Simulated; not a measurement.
The calculation used an electronic-structure code, DFT PBE, scalar-relativistic, plane waves, PAW. All cells share a 420 eV cutoff and Γ-centred k meshes spaced about 0.3 Å⁻¹ or finer (0.25 for metals, 2π included). No spin polarisation.

A search over trial structures of LiPS₃ gave this relaxed cell.

```
CELL_PARAMETERS angstrom
3.41256 0.00000 0.00000
0.00000 6.85572 0.00000
0.00000 0.00000 9.85188
ATOMIC_POSITIONS crystal
Li 0.00000 0.84029 0.41275
Li 0.00000 0.15971 0.91275
P 0.50000 0.13373 0.23420
P 0.50000 0.86627 0.73420
S 0.50000 0.69471 0.57231
S 0.50000 0.15426 0.71482
S 0.00000 0.21710 0.37045
S 0.50000 0.30529 0.07231
S 0.00000 0.78290 0.87045
S 0.50000 0.84574 0.21482
```

Wave vectors count in units of this cell's reciprocal vectors.

Question: Is this structure dynamically stable?

Answer: No. The phonons on a 2×1×1 q mesh of the computed 10-atom cell go imaginary, to 27i cm⁻¹ at q = (0.00, 0.00, 0.00). A kick in a repeat of the cell lowered it by 4 meV/atom on a coarse mesh, into P1, which no converged run confirmed. Around Li lie 5 S at 2.53–2.62 Å; around P lie 2 S at 1.98 Å and 2 S at 2.24 Å; S on its first site has 1 P at 1.98 Å and 2 Li at 2.53 Å; S on its second site has 1 P at 1.98 Å and 2 Li at 2.59 Å; 1 more site not described.

Weakly bound directions are ill-defined at this level, which has no dispersion term.

Wall times, where recorded: PBE cell relaxation (10 atoms), 6.5 min on one thread; PBE phonon run, 17 min on 3 threads. They ran on Arm Neoverse V2. The times give a sense of scale, and aren't a controlled comparison. The hosts were shared with other jobs. The program was a development build.
